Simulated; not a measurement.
**Equation of state of osmium, simple cubic**

All numbers below come from DFT, LDA (PW92), plane waves (420 eV) with PAW, scalar-relativistic. (PAW data from PBE, frozen cores regenerated.)

The cell is scaled uniformly from the relaxed one, with fractional coordinates and shape fixed. Energies are extrapolated to zero smearing, pressures are those at the given smearing. Magnetic state: spin not included.

| V (Å³/atom) | E − E₀ (meV/atom) | P (GPa) |
| --- | --- | --- |
| 14.034 | 283.6 | 53.48 |
| 14.672 | 116.8 | 31.77 |
| 15.309 | 27.4 | 14.39 |
| 15.947 | 0.0 | 0.49 |
| 16.585 | 22.1 | -10.64 |
| 17.223 | 83.9 | -19.51 |
| 17.861 | 177.3 | -26.56 |

Fit a third-order Birch-Murnaghan equation.

V₀ = 15.96 Å³/atom, B₀ = 309 GPa, B₀′ = 4.6.

Cost: 7 timed runs behind this took 0.72 to 0.99 s of wall time each (median 0.78 s), on 2 threads of Intel Xeon Platinum 8488C (Sapphire Rapids). The hosts were shared, and the program was a development build.
